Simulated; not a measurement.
Relaxed sheet of SnGeH2 (a trial structure of the chair type):

```xyz
4
Lattice="4.3655 0.0000 0.0000 -2.1828 3.7806 0.0000 0.0000 0.0000 32.0000" Properties=species:S:1:pos:R:3 pbc="T T F"
Ge    0.0000    2.5204   16.3911
Sn    2.1828    1.2602   15.6045
H     0.0000    2.5204   17.9436
H     2.1828    1.2602   13.8708
```

Computed with DFT PBE+D3(BJ), scalar-relativistic, plane waves, PAW. Plane waves to 420 eV, a k mesh through Γ of 9×9×1 on the computed 4-atom cell and Gaussian smearing (0.02 eV); no spin polarisation. No periodic images along c.

Atoms relax at each strain; stress is positive in compression. Unstrained: gap 0.71 eV, thickness 4.073 Å.

Task: How does it respond to biaxial strain of -4, -2, +2, +4, +7 %?

Result:
```csv
strain (%),ΔE (meV/cell),σxx (N/m),σyy (N/m),gap,thickness (Å)
-4,85.4,2.23,2.23,1.24 eV,4.150
-2,20.8,1.04,1.04,0.97 eV,4.110
+2,18.1,-0.85,-0.85,0.45 eV,4.041
+4,69.4,-1.55,-1.55,0.22 eV,4.014
+7,194.5,-2.19,-2.19,none (metal or semimetal),3.977
```

An odd mesh misses points on the zone edge, so a gap read on it can be too wide. The smearing is narrow for a metal on this mesh. Gaps are read on the k points sampled, so a band crossing between them can be missed.

Wall times with 4 atoms in the input, where recorded: PBE+D3(BJ) cell relaxation, 53 s; PBE+D3(BJ) relaxation (5 runs), 68 to 89 s each. They ran on one thread (processor not recorded). This isn't a like-for-like benchmark. The program was a development build.
